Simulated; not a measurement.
**Si₃GeO₈: rattling a relaxed structure**

It was reached by relaxing an invented guess, and it needn't be the stable form of this composition.

Level of theory: DFT PBE, scalar-relativistic, plane waves, PAW. Cutoff 420 eV; k points 6×6×4 on the computed 12-atom cell (Γ-centred); Gaussian smearing, width 0.02 eV; no spin polarisation.

The cell below (12 atoms, space group Cmmm (No. 65)) is relaxed within its symmetry.

```
CELL_PARAMETERS angstrom
3.02495 -3.05057 0.00000
3.02495 3.05057 0.00000
0.00000 0.00000 5.49416
ATOMIC_POSITIONS crystal
Si 0.00000 0.00000 0.74574
Si 0.00000 0.00000 0.25426
Si 0.50000 0.50000 0.50000
Ge 0.50000 0.50000 0.00000
O 0.69749 0.69749 0.73798
O 0.69749 0.69749 0.26202
O 0.81543 0.18457 0.00000
O 0.80726 0.19274 0.50000
O 0.30251 0.30251 0.73798
O 0.30251 0.30251 0.26202
O 0.18457 0.81543 0.00000
O 0.19274 0.80726 0.50000
```

For the test it was strained at random (σ = 1.5 % a component), the atoms were moved at random (σ = 0.15 Å), and all was relaxed again on a coarse 4×4×4 mesh (in the run’s order of axes) with 0.10 eV smearing, with no symmetry imposed.

Problem. What happens?

Solution. It returns, within 1 meV/atom of the unmoved cell on that mesh and with the same symmetry when read at 0.1 Å. So it is stable against the distortions that fit this cell and that this random move excites. Modes that don't fit the cell aren't tested. Another cell of Si3GeO8 relaxed alike, in P-4, lies 157 meV/atom lower, so this cell isn't the stable form at this level.

Wall-clock times with 12 atoms in the input, where recorded: PBE single point, 2.4 s; PBE cell relaxation (3 runs), 15 to 65 s each. They ran on one thread of AMD EPYC 9R45 (Zen 5). Launch command: `dft run input.yaml --threads 1 --pin off --max-ram 2560MiB --backend cpu --events-out ev --progress --plain --runs-dir out`. The times give a sense of scale, and aren't a controlled comparison. The hosts were shared with other jobs. The program was a development build.
